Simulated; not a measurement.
This AlGa2Sb3 structure is the end of a relaxation. The cell was found from a structure generator's guess, not taken from experiment.

These are results of an electronic-structure code, DFT PBE, scalar-relativistic, plane waves, PAW, not measurements. Cutoff 420 eV, Γ-centred mesh, Gaussian smearing, no spin polarisation.

```cif
data_structure
_symmetry_space_group_name_H-M 'P 1'
_symmetry_Int_Tables_number 1
_cell_length_a 4.3826
_cell_length_b 4.3826
_cell_length_c 21.6655
_cell_angle_alpha 90.000
_cell_angle_beta 90.000
_cell_angle_gamma 120.000
_cell_volume 360.39
loop_
_atom_site_label
_atom_site_type_symbol
_atom_site_fract_x
_atom_site_fract_y
_atom_site_fract_z
_atom_site_occupancy
Al1 Al 0.66667 0.33333 0.83320 1
Al2 Al 0.33333 0.66667 0.33320 1
Ga1 Ga 0.66667 0.33333 0.16677 1
Ga2 Ga 0.66667 0.33333 0.50037 1
Ga3 Ga 0.33333 0.66667 0.00037 1
Ga4 Ga 0.33333 0.66667 0.66677 1
Sb1 Sb 0.66667 0.33333 0.29141 1
Sb2 Sb 0.66667 0.33333 0.62492 1
Sb3 Sb 0.66667 0.33333 0.95822 1
Sb4 Sb 0.33333 0.66667 0.12492 1
Sb5 Sb 0.33333 0.66667 0.45822 1
Sb6 Sb 0.33333 0.66667 0.79141 1
```

Energies over the elements count from the elements' standard structures at the same level, with no fitted energy shifts.

Task: What space group does it have?

Result: P6_3mc (No. 186), with Al and Ga ordered on wurtzite sites. Conventional cell: a = 4.383 Å, c = 21.665 Å. Al has 4 Sb at 2.69–2.71 Å; Ga on its first site is surrounded by 4 Sb at 2.69–2.70 Å; Ga on its second site has 4 Sb at 2.69–2.70 Å; Sb on its first site is surrounded by 3 Al at 2.69 Å and 1 Ga at 2.70 Å; 2 more sites not described.

Task: How far does it lie from the elements in energy?

Result: −0.16 eV/atom. Whether it is stable depends on the other phases of the system, which aren't compared here.

Task: Is it a metal?

Result: It can't be told: by band count a gap of 0.04 eV opens on the 12×12×2 mesh, less than the smearing, so the run treats the cell as a metal.

The last run used a 12×12×2 mesh (in the run's order of axes) for its 12-atom cell and Gaussian smearing of 0.10 eV. Spin–orbit coupling, which can matter for Sb, is left out. A later test with randomly moved atoms came back to the same energy, though modes that don't fit the test's cell weren't probed.

Wall times with 12 atoms in the input, where recorded: PBE single point, 6.8 s; PBE cell relaxation, 1.7 min. They ran on 4 threads of Arm Neoverse V1. Launch command: `dft run input.yaml --threads 4 --pin off --max-ram 8192MiB --backend cpu --events-out ev --progress --plain --runs-dir out`. The times give a sense of scale, and aren't a controlled comparison. The hosts were shared with other jobs. The program was a development build.
